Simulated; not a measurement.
Level of theory: DFT PBE, scalar-relativistic, plane waves, PAW. Settings: cutoff 420 eV, Γ-centred meshes spaced at most about 0.3 Å⁻¹, and about 0.25 Å⁻¹ or finer for metals (2π included), Gaussian smearing. No spin polarisation.

Temperature and zero-point effects are left out.

Problem. Order these relaxed structures of Mg₂Ge₃N by energy, lowest first, with the energy over the lowest of them.
A.

```xyz
6
Lattice="4.7788 0.0000 0.0000 -2.3894 4.1385 0.0000 0.0000 0.0000 5.4058" Properties=species:S:1:pos:R:3 pbc="T T T"
Mg    0.0000    2.7590    0.0000
Mg    2.3894    1.3795    0.0000
Ge    0.0000    2.7590    2.7029
Ge    2.3894    1.3795    2.7029
Ge    0.0000    0.0000    0.0000
N     0.0000    0.0000    2.7029
```

B.

```xyz
6
Lattice="3.1228 0.0000 0.0000 -1.5614 2.7044 0.0000 0.0000 0.0000 12.1332" Properties=species:S:1:pos:R:3 pbc="T T T"
Mg    1.5614    0.9015    3.7279
Mg    0.0000    1.8029    8.4054
Ge    1.5614    0.9015   10.7817
Ge    0.0000    1.8029    1.3515
Ge    0.0000    0.0000    6.0666
N     0.0000    0.0000    0.0000
```

Solution. B (0 meV/atom), A (490 meV/atom). Forms: B P-3m1; A P6/mmm. Counting Ge or N atoms around Mg (for each partner element, those within 1.25 times its shortest distance or 1.15 times the sum of covalent radii, where it is the nearest in units of that sum or under 1.3): B has Mg 6; A has Mg 5. Both come from invented guesses. Even the lowest of the cells shown lies +0.26 eV/atom against the elements.

Cells relaxed within their symmetry can be saddle points. Some types were kept out of the candidates beforehand, so the set may lack a known form.
